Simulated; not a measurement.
Method: DFT PBE, scalar-relativistic, plane waves, PAW, and for the lanthanide a 4f-in-core norm-conserving potential. The screen uses 770 eV, coarse Γ-centred meshes (up to 0.6 Å⁻¹ on the start cell), Gaussian smearing of 0.2 eV, tolerances of 0.08 eV/Å and 0.8 GPa and 16 steps at most, with the symmetry of each start kept. No spin polarisation. Energies are free energies per atom, good to about 0.1 eV/atom between metallic cells, end volumes are rough, and groups of ends are read at 0.1 Å.

Two trial cells of ErSi, not yet relaxed:

A.

```yaml
crystal:
  lattice:
    - [1.68526, 0.97299, 4.25628]
    - [-1.68526, 0.97299, 4.25628]
    - [0.00000, -1.94597, 4.25628]
  atoms:
    - { symbol: Er, position: [0.50000, 0.50000, 0.50000] }
    - { symbol: Si, position: [0.00000, 0.00000, 0.00000] }
```

B.

```yaml
crystal:
  lattice:
    - [2.24304, -2.69872, 0.00000]
    - [2.24304, 2.69872, 0.00000]
    - [0.00000, 0.00000, 3.66443]
  atoms:
    - { symbol: Er, position: [0.50000, 0.50000, 0.50000] }
    - { symbol: Si, position: [0.00000, 0.00000, 0.50000] }
```

Question: Does the order of the two change on relaxation?

Answer: As given, A is lower by 1.83 eV/atom. Relaxed, A is lower by 0.60 eV/atom, so the order holds. A goes from R-3m at 20.9 Å³/atom to R-3m at 23.4 Å³/atom and gains 0.13 eV/atom. B goes from Cmmm at 22.2 Å³/atom to P4/mmm at 24.3 Å³/atom and gains 1.35 eV/atom. The closest pair in A goes from Er–Si at 2.88 Å to Er–Si at 2.89 Å. The closest pair in B goes from Er–Si at 2.24 Å to Er–Si at 2.85 Å. At the end: counting Si atoms around Er (those within 1.25 times the shortest such distance or 1.15 times the sum of covalent radii), A has Er 6 and B has Er 4. The lowest end among all the guesses of this search lies 0.23 eV/atom under the better of the two.

The lanthanide is trivalent by construction, without f bands, f moments or other valences.

Run times: of two of the runs behind this (PBE cell relaxation; inputs of 2 atoms), the shorter needed 19 s of wall time and the longer 44 s, on one thread of Arm Neoverse V2. Launch command: `dft run input.yaml --threads 1 --pin off --max-ram 2816MiB --backend cpu --events-out ev --progress --plain --runs-dir out`. The hosts were shared, and the program was a development build.
